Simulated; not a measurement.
# 4-layer 2H-WSTe (2H stacking) in a perpendicular field

Aim: how the 4-layer 2H-WSTe (2H stacking) screens a field along its normal, and what the field does to its bands. A positive field points along +c.

Program: an electronic-structure code. Level of theory: plane-wave DFT, PBE-D3(BJ), built-in PAW (set soft_1); PAW set soft_1. Results are calculated unless marked as measured.

**1. Set-up**

The cell holds 12 atoms: 4 Te, 4 W and 4 S. Its edges and angles: a = 3.365 Å, b = 3.365 Å, c = 79.605 Å, α = 90.0°, β = 90.0°, γ = 120.0°. Regions: layer 1: 2H-WSTe, 3 atoms (1 Te, 1 W and 1 S); layer 2: 2H-WSTe, 3 atoms (1 Te, 1 W and 1 S); layer 3: 2H-WSTe, 3 atoms (1 Te, 1 W and 1 S); layer 4: 2H-WSTe, 3 atoms (1 Te, 1 W and 1 S). Vacuum lies along c.

**2. Relaxing the slab**

The starting cell is a guess, so the in-plane lattice and the atoms are relaxed first, with the slab cut off from its images along the normal.

Contents of input.yaml:

```yaml
crystal:
  lattice:
    - [3.365, 0.0, 0.0]
    - [-1.6825, 2.9141754837, 0.0]
    - [0.0, 0.0, 79.6046007688]
  atoms:
    - { symbol: Te, position: [0.3333333333, 0.6666666667, 0.3473417332] }
    - { symbol: W, position: [0.0, 0.0, 0.3736734868] }
    - { symbol: S, position: [0.3333333333, 0.6666666667, 0.3939929337] }
    - { symbol: Te, position: [0.0, 0.0, 0.4335635109] }
    - { symbol: W, position: [0.3333333333, 0.6666666667, 0.4598952645] }
    - { symbol: S, position: [0.0, 0.0, 0.4802147114] }
    - { symbol: Te, position: [0.3333333333, 0.6666666667, 0.5197852886] }
    - { symbol: W, position: [0.0, 0.0, 0.5461170422] }
    - { symbol: S, position: [0.3333333333, 0.6666666667, 0.5664364891] }
    - { symbol: Te, position: [0.0, 0.0, 0.6060070663] }
    - { symbol: W, position: [0.3333333333, 0.6666666667, 0.6323388199] }
    - { symbol: S, position: [0.0, 0.0, 0.6526582668] }
  periodic: [true, true, false]
kpoints:
  mp_grid: { grid: [12, 12, 1] }
hamiltonian:
  xc: pbe
  dispersion: d3bj
  pseudopotentials: { kind: paw, paw: { folder: soft_1 } }
scf:
  occupations: { method: fermi_dirac, width: 0.05 }
  convergence: { dr2_threshold: 1.0e-09 }
relax:
  f_tol: 0.004
  max_steps: 90
  cell: {}
output:
  write_potential: true
  write_density: true
  volumetric_format: npy
```

Launch:

```console
> dft run input.yaml --threads 4 --pin off --max-ram 8192MiB --backend cpu --events-out ev --progress --plain --runs-dir out
```

Numbers of over 12 decimals in the logs are rounded to 6 here.

Log:

```text
Warning: relax.cell: scf.convergence.dr2_threshold = 1e-9 eV is looser than the 1.01970959832e-10 eV advised for a relaxation that steers and ends on the stress (1e-10 eV for each atom of the cell: 12, times the square of relax.cell.stress_2d_tol = 0.05 N/m over 34.3 Å (the atoms' height at the walk's start and 5 Å past either face), 1.458e-2 GPa, over a crystal's default 0.05). What an SCF threshold leaves in a stress goes as its square root, and in the free energy as the threshold itself, and one threshold admits the most on a small cell: [figures from the program's tests cut] Set scf.convergence.dr2_threshold to 1.01970959832e-10 eV or tighter. [rest of the remark cut]
Engine: dft, aarch64-unknown-linux-gnu
Pseudopotentials: kind: paw
Pseudopotential: Te, paw, valence charge 16, recommended cutoff 420 eV (normal), soft_1/Te.paw
Pseudopotential: W, paw, valence charge 14, recommended cutoff 420 eV (normal), soft_1/W.paw
Pseudopotential: S, paw, valence charge 6, recommended cutoff 420 eV (normal), soft_1/S.paw
Functional definition: PBE
  parameter kappa = 0.804
  parameter beta = 0.066725
  exchange = pbe_x(kappa = kappa, mu = beta*pi^2/3)
  correlation = pbe_c(beta = beta)
Crystal: 12 atoms, lattice volume = 780.619 Å³
Basis set: ecut = 420 eV, 15387 PW (Γ), exchange–correlation on 48×48×1080 points (8 copies of the dense FFT grid, shifted against one another)
Bands: 87, of which v1, the nominal top of the filled ones, is band 72 counted from 1 (71 counted from 0)
Symmetry: 6 space group operations
Space group: P3m1 (ITA 156), of the structure as read, at distance tolerance 9.2e-5 Å
k-points: 19 of 144 (time reversal used)
Non-local potential: Te, projectors of the file, l = 0: 2, l = 1: 2, l = 2: 2, l = 3: 1
Non-local potential: W, projectors of the file, l = 0: 3, l = 1: 2, l = 2: 2, l = 3: 1
Non-local potential: S, projectors of the file, l = 0: 2, l = 1: 2, l = 2: 1
PAW form: soft (Blöchl's): semilocal exchange-correlation on the pseudo side does not see the compensation charge
PAW one-centre angular grid: Te, 590 points (default); XC on 64 Gauss nodes
PAW one-centre angular grid: W, 590 points (default); XC on 64 Gauss nodes
PAW one-centre angular grid: S, 110 points (default); XC on 64 Gauss nodes
Initial density: superposition of atomic densities (neutral atoms: chi_scale 0, normalization atom)
Initial wavefunctions: pseudopotential atomic-orbital guess
Functional: x = pbe(κ = 0.804, μ = 0.219515), c = pbe(β = 0.066725)
SCF iter   1: F=—  HF=-73082.126487 eV  |F-HF|=—  |Δ(HF+E_count)|=         —  Δρ=2.05e-2  dr2=1.59e1  ethr=3.10e-3  ⟨swp⟩=13.6  Hψ=10782  notcnv=0  defer=1
preconditioner: auto → Resta (q_TF=auto, 2.058 Å⁻¹)  ε∞=3.3  [insulator: Δε(μ)=0.982 eV  Ē_g=7.508 eV  σ=0.050 eV  W_gap=1.00  n_scr=52 (ndim 8)  ℏωp=11.3 eV  f_vac=0.646  D(μ)=0.00/eV (n_scr^D=0)  ε∞_Penn≈3.3  vacuum switching on, ρ_ref=4.1e-3 e/Å³]
SCF iter   2: F=—  HF=-73151.981467 eV  |F-HF|=—  |Δ(HF+E_count)|=    6.99e1  Δρ=1.04e-1  dr2=3.57e4  ethr=3.10e-3  ⟨swp⟩=11.0  Hψ=5545  notcnv=0  defer=165  recentre
preconditioner: auto → LDOS  [metal: Δε(μ)=0.025 eV  Ē_g=8.101 eV  σ=0.050 eV  W_gap=0.12  n_scr=52 (ndim 8)  ℏωp=11.2 eV  f_vac=0.646  D(μ)=10.86/eV (n_scr^D=40)  β→1.0]
SCF iter   3: F=—  HF=-73081.821255 eV  |F-HF|=—  |Δ(HF+E_count)|=    7.02e1  Δρ=1.86e-2  dr2=1.37e1  ethr=3.10e-3  ⟨swp⟩=5.8  Hψ=3827  notcnv=0  defer=51
SCF iter   4: F=—  HF=-73081.572296 eV  |F-HF|=—  |Δ(HF+E_count)|=   2.49e-1  Δρ=1.74e-2  dr2=1.14e1  ethr=3.10e-3  ⟨swp⟩=2.3  Hψ=2249  notcnv=0  defer=61
SCF iter   5: F=—  HF=-73081.130383 eV  |F-HF|=—  |Δ(HF+E_count)|=   4.42e-1  Δρ=1.44e-2  dr2=8.08e0  ethr=3.10e-3  ⟨swp⟩=1.8  Hψ=2107  notcnv=0  defer=69
SCF iter   6: F=—  HF=-73080.407703 eV  |F-HF|=—  |Δ(HF+E_count)|=   7.23e-1  Δρ=6.49e-3  dr2=2.19e0  ethr=3.10e-3  ⟨swp⟩=3.8  Hψ=2865  notcnv=0  defer=92
SCF iter   7: F=—  HF=-73080.316906 eV  |F-HF|=—  |Δ(HF+E_count)|=   9.08e-2  Δρ=3.24e-3  dr2=7.40e0  ethr=1.52e-3  ⟨swp⟩=4.2  Hψ=3064  notcnv=0  defer=96  recentre
SCF iter   8: F=—  HF=-73080.323076 eV  |F-HF|=—  |Δ(HF+E_count)|=   6.17e-3  Δρ=2.12e-3  dr2=2.33e-1  ethr=1.52e-3  ⟨swp⟩=3.9  Hψ=2323  notcnv=0  defer=78
SCF iter   9: F=—  HF=-73080.316991 eV  |F-HF|=—  |Δ(HF+E_count)|=   6.09e-3  Δρ=9.05e-4  dr2=4.00e-1  ethr=1.62e-4  ⟨swp⟩=2.9  Hψ=2634  notcnv=0  defer=99
SCF iter  10: F=—  HF=-73080.310183 eV  |F-HF|=—  |Δ(HF+E_count)|=   6.81e-3  Δρ=7.99e-4  dr2=7.92e-1  ethr=1.62e-4  ⟨swp⟩=2.3  Hψ=1706  notcnv=0  defer=100
SCF iter  11: F=—  HF=-73080.309552 eV  |F-HF|=—  |Δ(HF+E_count)|=   6.31e-4  Δρ=6.79e-4  dr2=2.99e-1  ethr=1.62e-4  ⟨swp⟩=2.7  Hψ=1927  notcnv=0  defer=100
SCF iter  12: F=—  HF=-73080.307867 eV  |F-HF|=—  |Δ(HF+E_count)|=   1.69e-3  Δρ=5.16e-4  dr2=1.57e-1  ethr=1.62e-4  ⟨swp⟩=2.7  Hψ=1981  notcnv=0  defer=74
SCF iter  13: F=—  HF=-73080.306466 eV  |F-HF|=—  |Δ(HF+E_count)|=   1.40e-3  Δρ=2.33e-4  dr2=2.03e-3  ethr=1.09e-4  ⟨swp⟩=1.4  Hψ=1669  notcnv=0  defer=74
SCF iter  14: F=—  HF=-73080.306749 eV  |F-HF|=—  |Δ(HF+E_count)|=   2.83e-4  Δρ=2.07e-4  dr2=2.62e-3  ethr=1.41e-6  ⟨swp⟩=2.8  Hψ=2721  notcnv=0  defer=74
SCF iter  15: F=—  HF=-73080.306576 eV  |F-HF|=—  |Δ(HF+E_count)|=   1.73e-4  Δρ=9.76e-5  dr2=2.23e-3  ethr=1.41e-6  ⟨swp⟩=2.6  Hψ=2243  notcnv=0  defer=74
SCF iter  16: F=—  HF=-73080.306614 eV  |F-HF|=—  |Δ(HF+E_count)|=   3.82e-5  Δρ=1.01e-4  dr2=6.80e-4  ethr=1.41e-6  ⟨swp⟩=2.3  Hψ=2025  notcnv=0  defer=74
SCF iter  17: F=—  HF=-73080.306553 eV  |F-HF|=—  |Δ(HF+E_count)|=   6.11e-5  Δρ=2.71e-5  dr2=2.14e-5  ethr=4.72e-7  ⟨swp⟩=2.8  Hψ=2302  notcnv=0  defer=73
SCF iter  18: F=—  HF=-73080.306525 eV  |F-HF|=—  |Δ(HF+E_count)|=   2.79e-5  Δρ=1.81e-5  dr2=1.19e-5  ethr=1.48e-8  ⟨swp⟩=3.0  Hψ=2856  notcnv=0  defer=73
SCF iter  19: F=—  HF=-73080.306486 eV  |F-HF|=—  |Δ(HF+E_count)|=   3.90e-5  Δρ=7.10e-6  dr2=1.37e-6  ethr=8.27e-9  ⟨swp⟩=3.0  Hψ=2506  notcnv=0  defer=73
SCF iter  20: F=—  HF=-73080.306486 eV  |F-HF|=—  |Δ(HF+E_count)|=   1.25e-7  Δρ=4.54e-6  dr2=3.49e-7  ethr=9.51e-10  ⟨swp⟩=3.0  Hψ=2809  notcnv=0  defer=73
SCF iter  21: F=—  HF=-73080.306487 eV  |F-HF|=—  |Δ(HF+E_count)|=   2.08e-7  Δρ=2.85e-6  dr2=1.66e-7  ethr=2.42e-10  ⟨swp⟩=3.1  Hψ=2577  notcnv=0  defer=73
SCF iter  22: F=—  HF=-73080.306487 eV  |F-HF|=—  |Δ(HF+E_count)|=   1.11e-7  Δρ=1.68e-6  dr2=1.21e-7  ethr=1.15e-10  ⟨swp⟩=3.0  Hψ=2446  notcnv=0  defer=73
SCF iter  23: F=—  HF=-73080.306487 eV  |F-HF|=—  |Δ(HF+E_count)|=   4.73e-8  Δρ=8.42e-7  dr2=1.75e-8  ethr=8.43e-11  ⟨swp⟩=2.5  Hψ=1998  notcnv=0  defer=73
[...]
relax step   7: F+E_penalty+E_count = -73081.94700674 eV  Δ(F+E_penalty+E_count) = -1.248e-2 eV  max|allowed force component| = 1.743e-2 eV/Å  Δτ_max = 0.0650 Å  P = +0.067 N/m  Ω = 761.101 Å³  energy of the carried Pulay correction = +1.514e-3 eV  fix = [c, alpha, beta]  reactions: c +0.000 N/m  (16 SCF iters, accepted)
relax step   8: F+E_penalty+E_count = -73081.94724670 eV  Δ(F+E_penalty+E_count) = -2.400e-4 eV  max|allowed force component| = 3.104e-2 eV/Å  Δτ_max = 0.0224 Å  P = +0.059 N/m  Ω = 761.425 Å³  energy of the carried Pulay correction = +1.489e-3 eV  fix = [c, alpha, beta]  reactions: c +0.000 N/m  (12 SCF iters, accepted)
relax step   9: F+E_penalty+E_count = -73081.94741390 eV  Δ(F+E_penalty+E_count) = -1.672e-4 eV  max|allowed force component| = 6.618e-3 eV/Å  Δτ_max = 0.0176 Å  P = +0.043 N/m  Ω = 761.363 Å³  energy of the carried Pulay correction = +1.494e-3 eV  fix = [c, alpha, beta]  reactions: c +0.000 N/m  (12 SCF iters, accepted)
relax step  10: F+E_penalty+E_count = -73081.94741695 eV  Δ(F+E_penalty+E_count) = -3.049e-6 eV  max|allowed force component| = 1.674e-3 eV/Å  Δτ_max = 0.0063 Å  P = -0.015 N/m  Ω = 761.548 Å³  energy of the carried Pulay correction = +1.479e-3 eV  fix = [c, alpha, beta]  reactions: c -0.000 N/m  (10 SCF iters, accepted)
Initial wavefunctions: pseudopotential atomic-orbital guess (no wavefunctions were taken with the density)
iter 1 solved again at ethr=3.34e-7 eV; its pass at ethr=3.10e-3 eV (dr2=4.81e-4 eV) is discarded
SCF iter   1: F=—  HF=-73081.945780 eV  |F-HF|=—  |Δ(HF+E_count)|=         —  Δρ=2.17e-5  dr2=6.92e-7  ethr=3.34e-7  ⟨swp⟩=6.8  Hψ=18634  notcnv=0
SCF iter   2: F=—  HF=-73081.945732 eV  |F-HF|=—  |Δ(HF+E_count)|=   4.74e-5  Δρ=6.48e-6  dr2=8.17e-7  ethr=4.80e-10  ⟨swp⟩=5.2  Hψ=5674  notcnv=0
SCF iter   3: F=—  HF=-73081.945732 eV  |F-HF|=—  |Δ(HF+E_count)|=   2.17e-9  Δρ=5.99e-6  dr2=1.89e-6  ethr=4.80e-10  ⟨swp⟩=3.7  Hψ=3429  notcnv=0
SCF iter   4: F=—  HF=-73081.945732 eV  |F-HF|=—  |Δ(HF+E_count)|=   1.71e-7  Δρ=2.04e-6  dr2=2.09e-7  ethr=4.80e-10  ⟨swp⟩=2.9  Hψ=2589  notcnv=0
SCF iter   5: F=—  HF=-73081.945732 eV  |F-HF|=—  |Δ(HF+E_count)|=   1.91e-8  Δρ=1.12e-6  dr2=3.54e-8  ethr=1.45e-10  ⟨swp⟩=3.1  Hψ=2600  notcnv=0
SCF iter   6: F=—  HF=-73081.945732 eV  |F-HF|=—  |Δ(HF+E_count)|=  5.68e-10  Δρ=4.72e-7  dr2=4.03e-9  ethr=2.46e-11  ⟨swp⟩=3.1  Hψ=2819  notcnv=0
SCF iter   7: F=—  HF=-73081.945732 eV  |F-HF|=—  |Δ(HF+E_count)|=   2.15e-9  Δρ=2.20e-7  dr2=1.13e-9  ethr=2.80e-12  ⟨swp⟩=3.2  Hψ=3173  notcnv=0
SCF iter   8: F=-73081.945732 eV  HF=-73081.945732 eV  |F-HF|=4.80e-10  |Δ(HF+E_count)|=   1.02e-9  Δρ=9.17e-8  dr2=6.44e-11  ethr=1.00e-12  ⟨swp⟩=18.3  Hψ=14207  notcnv=0
SCF 11 converged in 8 iterations: F = -73081.945732 eV  dr2 = 6.44e-11
relax step  11: F+E_penalty+E_count = -73081.94573231 eV  Δ(F+E_penalty+E_count) = +1.685e-3 eV  max|allowed force component| = 1.856e-3 eV/Å  Δτ_max = 0.0000 Å  P = -0.002 N/m  Ω = 761.548 Å³  fix = [c, alpha, beta]  reactions: c -0.000 N/m  stress off target by 2.15e-3 N/m on what of the cell is left free  SCF on the basis re-selected at this cell (its energy is not comparable with the rows above)  (8 SCF iters)
basis re-selected at this cell: Δ(F+E_penalty+E_count) = +1.685e-3 eV, ΔP = +0.013 N/m vs the last step (what re-selecting the basis moved, of the pressure what is left beyond the Pulay correction that the steps carried, after the strain that the cell walked since its last selection, with what the two solves' SCF thresholds leave and, on support functions, any second-order correction that the steps lacked; it is no m [...]
WARN: The output density's exchange-correlation potential varies sharply where the density is thin. Do not read a vacuum level from v_tot or v_xc, or from such a field of the output density. On a cell that repeats whose density bears no net charge and no dipole along the vacuum's axis use v_es (v_loc + v_h of the components); under efield.dipole_correction with no amplitude use v_es + v_field, which holds any externa [...]
SCF converged after 8 iterations
Free energy (F): -73081.945732 eV
Harris-Foulkes:  -73081.945732 eV  (|F-HF|=4.80e-10)
Internal energy: -73081.932905 eV  (E = F + TS)
E sigma→0 (E₀):  -73081.939318 eV
Entropy (-TS):   -0.012828 eV (-1.069 meV/atom)
Fermi energy:    -4.390909 eV
--- Per-component energies (eV) ---
  E_band       = -4074.494158
  E_kinetic    = 2808.140833
  E_local      = -2253678.236502  (includes V_loc(G=0)·N_el)
  E_nonlocal   = 303.706228
  E_hartree    = 1125217.446849
  E_xc         = -1918.698686
  E_vxc        = -1667.832812  (∫ρ·V_xc dr)
  E_paw        = -55432.654406  (= ΣΔE_a)
  E_vpaw       = -2275.163203  (= ΣTr[D̂ρ^β])
  E_aug_tail   = 0.000939  (compensation charges beyond the density's cutoff)
  E_ewald      = 1109623.882414
  E_disp       = -5.520574  (pairwise vdW)
  E_smearing   = -0.012828  (= −TS)
  E_closure    = -0.000000  (closes the sum)
  Σ components = -73081.945732   (vs F -73081.945732, Δ=0.00e0)
--- Forces (eV/Å), atoms counted from 1 ---
  atom   1  Te    -0.00000000    -0.00000000    -0.00045491
  atom   2  W      0.00000000     0.00000000     0.00043385
  atom   3  S      0.00000000    -0.00000000    -0.00069354
  atom   4  Te    -0.00000000     0.00000000    -0.00064763
  atom   5  W      0.00000000    -0.00000000     0.00073188
  atom   6  S     -0.00000000     0.00000000     0.00059754
  atom   7  Te    -0.00000000    -0.00000000    -0.00163856
  atom   8  W      0.00000000     0.00000000     0.00098426
  atom   9  S      0.00000000     0.00000000     0.00185650
  atom  10  Te     0.00000000     0.00000000    -0.00165729
  atom  11  W      0.00000000    -0.00000000     0.00082703
  atom  12  S     -0.00000000     0.00000000    -0.00033549
  max |Σ_I F_I| component: 3.64e-6 eV/Å
--- 2D stress c σ (N/m, compression-positive) ---
       -0.002152       0.000000      -0.000000
        0.000000      -0.002152      -0.000000
       -0.000000      -0.000000      -0.000000
  P = ½ c Tr σ = -0.0022 N/m
--- Band table (eV; the first three rows and the last of 19) ---
  k-point 0: bands = [... 68 lower, -5.2117, -4.8673, -4.5859, -4.2662, -2.9633, -2.9633, -2.5345, -2.5345, ... 11 higher]
  k-point 1: bands = [... 68 lower, -5.3081, -4.9756, -4.6551, -4.3808, -3.0126, -2.8971, -2.5781, -2.4761, ... 11 higher]
  k-point 2: bands = [... 68 lower, -5.4554, -5.4176, -5.0632, -4.6684, -3.5437, -3.0436, -2.9750, -2.7475, ... 11 higher]
  k-point 18: bands = [... 68 lower, -5.9229, -5.4969, -5.1478, -4.6681, -4.2199, -3.7828, -3.4406, -3.4152, ... 11 higher]
  the weakly bound empty levels are not read free of the cell's end (no_gap_told)
--- Relaxed structure (10 steps of the walk, 9 accepted, 1 SCFs on fresh bases) ---
  F+E_penalty+E_count = -73081.94573231 eV   max|allowed force component| = 1.856e-3 eV/Å   (the final SCF, on the basis selected at the relaxed cell)
  cell:  # Å, volume = 761.5481 Å³
    - [3.323642, 0.0, 0]
    - [-1.661821, 2.878359, 0]
    - [0, 0, 79.6046007688]
  atoms:
    - { symbol: Te, position: [0.333333, 0.666667, 0.357140] }
    - { symbol: W, position: [0, -2.7755575615628895e-17, 0.381344] }
    - { symbol: S, position: [0.333333, 0.666667, 0.400010] }
    - { symbol: Te, position: [0, -2.775557561562893e-17, 0.438211] }
    - { symbol: W, position: [0.333333, 0.666667, 0.462382] }
    - { symbol: S, position: [0, -2.775557561562893e-17, 0.481033] }
    - { symbol: Te, position: [0.333333, 0.666667, 0.519175] }
    - { symbol: W, position: [0, -2.7755575615628907e-17, 0.543351] }
    - { symbol: S, position: [0.333333, 0.666667, 0.561978] }
    - { symbol: Te, position: [0, -2.775557561562893e-17, 0.600133] }
    - { symbol: W, position: [0.333333, 0.666667, 0.624340] }
    - { symbol: S, position: [0, -2.775557561562893e-17, 0.642928] }
```

Run time: 12 min. Hardware: 4 threads of Arm Neoverse V1, shared host; peak memory 2.5 GiB.

Step by step:

| step | energy less that of the first step (eV) | largest force component (eV/Å) | volume (Å³) |
| --- | --- | --- | --- |
| 1 | 0.0000 | 2.1380 | 780.62 |
| 2 | -1.4185 | 0.9660 | 760.65 |
| 3 | -1.5600 | 0.1865 | 759.35 |
| 4 | -1.6056 | 0.0874 | 760.33 |
| 5 | -1.6280 | 0.1152 | 759.39 |
| 6 | -1.6229 | 0.1461 | 760.43 |
| 7 | -1.6405 | 0.0174 | 761.10 |
| 8 | -1.6408 | 0.0310 | 761.42 |
| 9 | -1.6409 | 0.0066 | 761.36 |
| 10 | -1.6409 | 0.0017 | 761.55 |
| 11* | -1.6392 | 0.0019 | 761.55 |

Relaxation steps marked * repeat the geometry before them on a plane-wave basis chosen anew for their cell, so energy and pressure can jump there. Relaxation step 6 was tried and not accepted.

Forces are held to the 6 operations that the run works with; a distortion that breaks them can't arise in this run.

| cell as run | before | after | change |
| --- | --- | --- | --- |
| a (Å) | 3.365 | 3.324 | -1.2 % |
| b (Å) | 3.365 | 3.324 | -1.2 % |

The atoms that moved most (Å, along periodic axes as changes of fractional coordinates times the final cell, across vacuum about the mean position):

| atom | dx | dy | dz | length |
| --- | --- | --- | --- | --- |
| Te1 | 0.000 | 0.000 | 0.780 | 0.780 |
| S12 | 0.000 | 0.000 | -0.775 | 0.775 |
| W11 | 0.000 | 0.000 | -0.637 | 0.637 |
| W2 | 0.000 | 0.000 | 0.611 | 0.611 |
| S3 | 0.000 | 0.000 | 0.479 | 0.479 |
| Te10 | 0.000 | 0.000 | -0.468 | 0.468 |
| Te4 | 0.000 | 0.000 | 0.370 | 0.370 |
| S9 | 0.000 | 0.000 | -0.355 | 0.355 |

Numbers from this step:

| Property | Result |
| --- | --- |
| energy at zero smearing | -73081.9393 eV |

The lattice constant a goes from 3.365 to 3.324 Å.

(Continued in part 2 of 2.)

[Logs are printed without paths, hosts, clocks, repeated set-up lines and the standing remarks that a program may print on its own settings, such as how far it seeks lower states.]

[Hosts, paths, dates, database ids (printed as entryN), source tags and the programs' standing remarks are cut or masked in the printed files.]

[Maps of the electrostatic potential energy from the program leave out the sawtooth potential of an applied field or a dipole correction, so their vacuum need not be flat; planar profiles and work functions include it.]
